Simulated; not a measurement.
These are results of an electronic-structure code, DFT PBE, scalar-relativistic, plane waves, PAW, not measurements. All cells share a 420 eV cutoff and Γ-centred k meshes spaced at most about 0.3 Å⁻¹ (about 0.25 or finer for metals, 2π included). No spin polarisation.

Temperature and zero-point effects are left out.

Question: Which of these relaxed structures of Zr4AgSe3 is the lowest in energy?
A.

```
CELL_PARAMETERS angstrom
6.76298 0.00000 0.00000
0.00000 6.76298 0.00000
0.00000 0.00000 3.38098
ATOMIC_POSITIONS crystal
Zr 0.74189 0.74189 0.50000
Zr 0.25811 0.25811 0.50000
Zr 0.25811 0.74189 0.50000
Zr 0.74189 0.25811 0.50000
Ag 0.00000 0.00000 0.00000
Se 0.50000 0.50000 0.00000
Se 0.50000 0.00000 0.00000
Se 0.00000 0.50000 0.00000
```

B.

```
CELL_PARAMETERS angstrom
3.48221 0.00000 0.00000
-1.74111 3.01568 0.00000
0.00000 0.00000 15.66963
ATOMIC_POSITIONS crystal
Zr 0.33333 0.66667 0.14138
Zr 0.33333 0.66667 0.62019
Zr 0.33333 0.66667 0.37981
Zr 0.33333 0.66667 0.85862
Ag 0.00000 0.00000 0.00000
Se 0.00000 0.00000 0.50000
Se 0.66667 0.33333 0.25944
Se 0.66667 0.33333 0.74056
```

C.

```
CELL_PARAMETERS angstrom
-2.75685 2.75685 5.48374
2.75685 -2.75685 5.48374
2.75685 2.75685 -5.48374
ATOMIC_POSITIONS crystal
Zr 0.74244 0.74244 0.00000
Zr 0.25756 0.25756 0.00000
Zr 0.00000 0.50000 0.50000
Zr 0.50000 0.00000 0.50000
Ag 0.00000 0.00000 0.00000
Se 0.50000 0.50000 0.00000
Se 0.25000 0.75000 0.50000
Se 0.75000 0.25000 0.50000
```

Answer: B. The next of these, C, lies 84 meV/atom higher. Forms: B P-6m2; C I4/mmm; A P4/mmm. Counting Se atoms around Ag and Zr (those within 1.25 times the shortest such distance or 1.15 times the sum of covalent radii; the shortest distance is added where it is long for a bond; a slash parts the counts of unlike sites): B has Zr 3/6, Ag 6 from 4.5 Å; C has Zr 4/5, Ag 12 from 3.9 Å; A has Zr 6, Ag 4 from 3.4 Å. All come from invented guesses.

For metals, differences of a few meV/atom aren't resolved. In P-6m2, I4/mmm, P4/mmm an odd number of electrons in the primitive cell allows no gap without spin; a larger cell or a magnetic state could open one. A magnetic state wasn't ruled out in cells without spin, among them P-6m2, I4/mmm, P4/mmm. Cells relaxed within their symmetry can be saddle points. Some structure types and database cells were kept out of the candidates from the start, so a known form may be missing.
